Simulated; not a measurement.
Runs of the program on TiO. It takes space group Pm-3m (No. 221, cubic). Conventional cell: a = 2.708 Å, b = 2.708 Å, c = 2.708 Å, α = 90.00°, β = 90.00°, γ = 90.00°. Ti (site symmetry m-3m) has 8 O at 2.35 Å as nearest neighbours. Around O (site symmetry m-3m) lie 8 Ti at 2.35 Å. The cell comes from a database or a generator and needn't be the stable form of this composition.

```tsv
screening (1/Å)	gap on the mesh (eV)	pressure (GPa)
0.1	none	(a)
0.4	none	-19.6
0.15	none	(b)
0.2	none	-20.9
0.3	none	-20.3
0.6	none	-18.3
```

Alike in all rows: task single point; level HSE06 form with a typed share of exact exchange; potentials or basis built-in PAW; no spin polarisation; cell as given; k mesh 5 × 5 × 5; cutoff (eV) 420; smearing fermi-dirac 0.05 eV; the mesh is coarse, so values aren't converged.

Task: Fill in the values left out.

Result: (a) -21.3; (b) -21.1.

Caveats: all runs use coarse meshes; the PAW data sets come from PBE, with cores solved anew for the run's functional, which leaves a small shift of forces and pressure; the thresholds are loose for stress.

A gap of «none» marks a metal or a gap under the smearing width.

Timing: 6 timed runs behind this (inputs of 2 atoms) took 12 to 16 s of wall time each (median 13 s), on one thread of Intel Xeon at 2.3 GHz. Launch command: `dft run input.yaml --threads 1 --pin off --max-ram 3584MiB --backend cpu --events-out ev --progress --plain --runs-dir out`. The hosts were shared with other jobs. The program was a development build.
